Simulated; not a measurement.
All numbers below come from DFT PBE, scalar-relativistic, plane waves, PAW. All cells share a 420 eV cutoff and Γ-centred k meshes spaced at most about 0.3 Å⁻¹ (about 0.25 or finer for metals, 2π included). No spin polarisation in the final relaxations.

Each of these unrelaxed guesses is relaxed in cell and atoms within its symmetry. A guess keeps its type if space group and coordination stay and the shape of the cell changes little (axis ratios within about 15 %, angles within 6°); the volume may change.

1. MgCdSe2

```
CELL_PARAMETERS angstrom
2.60135 1.50189 4.51632
-2.60135 1.50189 4.51632
0.00000 -3.00378 4.51632
ATOMIC_POSITIONS crystal
Mg 0.50000 0.50000 0.50000
Cd 0.00000 0.00000 0.00000
Se 0.84171 0.84171 0.84171
Se 0.15829 0.15829 0.15829
```

2. Tl2F

```
CELL_PARAMETERS angstrom
4.80436 0.00000 0.00000
0.00000 4.80436 0.00000
0.00000 0.00000 3.89806
ATOMIC_POSITIONS crystal
Tl 0.50000 0.00000 0.50000
Tl 0.00000 0.50000 0.50000
F 0.00000 0.00000 0.00000
```

3. MgSc2Br

```
CELL_PARAMETERS angstrom
3.77189 0.00000 0.00000
-1.88594 3.26655 0.00000
0.00000 0.00000 6.44574
ATOMIC_POSITIONS crystal
Mg 0.00000 0.00000 0.00000
Sc 0.66667 0.33333 0.77636
Sc 0.33333 0.66667 0.22364
Br 0.00000 0.00000 0.50000
```

Q: Which guesses survive the relaxation?

A: Guess 2 keeps its type.

```
guess  kept  start group  end group  V start (Å³/atom)  V end  b/a and c/a, end over start  nearest neighbours start  nearest neighbours end
    1    no         R-3m       R-3m               26.5   29.2                   1.00, 2.06          Cd 2, Mg 6, Se 1        Cd 2, Mg 6, Se 4
    2   yes       P4/mmm     P4/mmm               30.0   25.9                   1.00, 0.89                 F 8, Tl 8               F 8, Tl 8
    3    no        P-3m1      P-3m1               19.9   23.4                   1.00, 1.60          Br 8, Mg 6, Sc 6       Br 6, Mg 12, Sc 6
```

Neighbours count within 15 % of an atom's shortest distance; end groups are read at 0.02 Å (0.05 Å in metals).

These runs have no spin–orbit coupling, which can matter for Tl. In Tl2F P4/mmm, MgSc2Br P-3m1 an odd number of electrons in the primitive cell allows no gap without spin; a larger cell or a magnetic state could open one. Cells relaxed within their symmetry can be saddle points.

Run times: 3 of the runs behind this (PBE cell relaxation; inputs of 3 to 4 atoms) took 27 s to 3 min of wall time each, on one thread of Arm Neoverse N1 or Arm Neoverse V1. Launch command: `dft run input.yaml --threads 1 --pin off --max-ram 2560MiB --backend cpu --events-out ev --progress --plain --runs-dir out`. The hosts were shared, so the times are rough. The program was a development build.
